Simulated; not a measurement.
# Zn3SnO3: start and end of a relaxation

The cell of Zn3SnO3 is invented: species swapped into a database cell of Ca3BN3 (P4/mmm, No. 123), with Zn on the Ca sites, Sn on the B sites and O on the N sites. Its size is a rough estimate.

start.cif

```cif
data_structure
_symmetry_space_group_name_H-M 'P4/mmm'
_symmetry_Int_Tables_number 123
_cell_length_a 3.4211
_cell_length_b 3.4211
_cell_length_c 7.9167
_cell_angle_alpha 90.000
_cell_angle_beta 90.000
_cell_angle_gamma 90.000
_cell_volume 92.66
loop_
_atom_site_label
_atom_site_type_symbol
_atom_site_symmetry_multiplicity
_atom_site_Wyckoff_symbol
_atom_site_fract_x
_atom_site_fract_y
_atom_site_fract_z
_atom_site_occupancy
Zn1 Zn 2 h 0.50000 0.50000 0.27780 1
Zn2 Zn 1 a 0.00000 0.00000 0.00000 1
Sn1 Sn 1 b 0.00000 0.00000 0.50000 1
O1 O 2 g 0.00000 0.00000 0.33540 1
O2 O 1 c 0.50000 0.50000 0.00000 1
```

Computed with DFT PBE, scalar-relativistic, plane waves, PAW. Cutoff 420 eV, Gaussian smearing, Γ-centred meshes. Cell and atoms relax first on a coarse mesh, the cell is then made exact in the group found at 0.06 to 0.08 Å, and last on a converged mesh; the steps can't lower the symmetry of their start. No spin polarisation.

end.cif

```cif
data_structure
_symmetry_space_group_name_H-M 'P4/mmm'
_symmetry_Int_Tables_number 123
_cell_length_a 3.0313
_cell_length_b 3.0313
_cell_length_c 9.9898
_cell_angle_alpha 90.000
_cell_angle_beta 90.000
_cell_angle_gamma 90.000
_cell_volume 91.79
loop_
_atom_site_label
_atom_site_type_symbol
_atom_site_symmetry_multiplicity
_atom_site_Wyckoff_symbol
_atom_site_fract_x
_atom_site_fract_y
_atom_site_fract_z
_atom_site_occupancy
Zn1 Zn 2 h 0.50000 0.50000 0.21832 1
Zn2 Zn 1 a 0.00000 0.00000 0.00000 1
Sn1 Sn 1 b 0.00000 0.00000 0.50000 1
O1 O 2 g 0.00000 0.00000 0.22057 1
O2 O 1 c 0.50000 0.50000 0.00000 1
```

The symmetry stays P4/mmm (No. 123). The volume per atom shrinks by 0.9 %, from 13.2 to 13.1 Å³. The shortest distance goes from 1.30 Å (Sn–O) to 2.14 Å (Zn–O). The ratio c/a of the conventional cell changes by a factor of 1.42.

- Volume per atom: 13.11 Å³
- Density: 6.56 g/cm³
- Formation energy: −0.96 eV/atom
- Gap on the 10×10×4 mesh of the 7-atom cell: 0 eV (a metal)

Formation energies are uncorrected and refer to the elements' standard structures at the same level (O₂ as a molecule). The references include grey tin.

The last run used Gaussian smearing of 0.10 eV. A structure relaxed within its symmetry needn't be a true minimum. Another cell of the same search, in R3m, lies 168 meV/atom lower, so this cell isn't the stable form at this level.

Time and hardware: 3 of the runs behind this (PBE cell relaxation; inputs of 7 atoms) took 2.5 to 4.9 min of wall time each, on 1 to 4 threads of Intel Xeon at 2.5 GHz (Skylake/Cascade Lake). Launch command of the longest: `dft run input.yaml --threads 1 --pin off --max-ram 2560MiB --backend cpu --events-out ev --progress --plain --runs-dir out`. The hosts were shared, so the times are rough. The program was a development build.
